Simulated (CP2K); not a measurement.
Crystal: CuO.

```
CELL_PARAMETERS angstrom
2.55255 0.00000 0.00000
0.00000 2.55255 0.00000
0.00000 0.00000 2.55255
ATOMIC_POSITIONS crystal
Cu 0.00000 0.00000 0.00000
O 0.50000 0.50000 0.50000
```

Measurements of this composition are mostly on another form, of space group No. 15.

Base run:

- Program: CP2K 2026.2
- Functional: r2SCAN
- Dispersion: D4
- Potentials or basis: POTENTIAL_UZH Cu GTH-SCAN-q11, O GTH-SCAN-q6; TZVP-MOLOPT-SCAN-GTH basis
- Density cutoff: 11565 eV
- k mesh: 10 × 10 × 10
- Occupations: fermi-dirac, width 0.05 eV
- Spin: no spin polarisation

Its results: band gap on the k mesh none (metal or under the smearing width); pressure 13.4 GPa.

**Question.** The run is repeated on the same cell with these changes: dispersion from D4 to none. What comes out?

**Answer.** Band gap on the k mesh none (metal or under the smearing width); pressure 15.2 GPa.

Dispersion adds attraction, which lowers the pressure at fixed volume and, as a term added to the energy, leaves the levels alone.

Caveats: the basis of atomic orbitals isn't converged, which shifts pressures, moduli and gaps; an odd number of electrons without spin polarisation forces a metal; a magnetic or distorted state may lie lower; the run has no spin polarisation; semilocal functionals often make such compounds metallic where correlation or magnetic order opens a gap, which also shifts bond lengths; pairwise dispersion overbinds metals, which lowers pressure and volume (some runs).

Wall-clock times with 2 atoms in the input: r2SCAN single point, 2.9 min; r2SCAN+D4 single point, 2.9 min. They ran on 2 threads of Arm Neoverse V1. Launch command: `OMP_NUM_THREADS=2 cp2k.psmp -i cuo_scf.inp -o cuo_scf.out`. Each time covers all that its run computed. The hosts were shared with other jobs, which can slow a run.
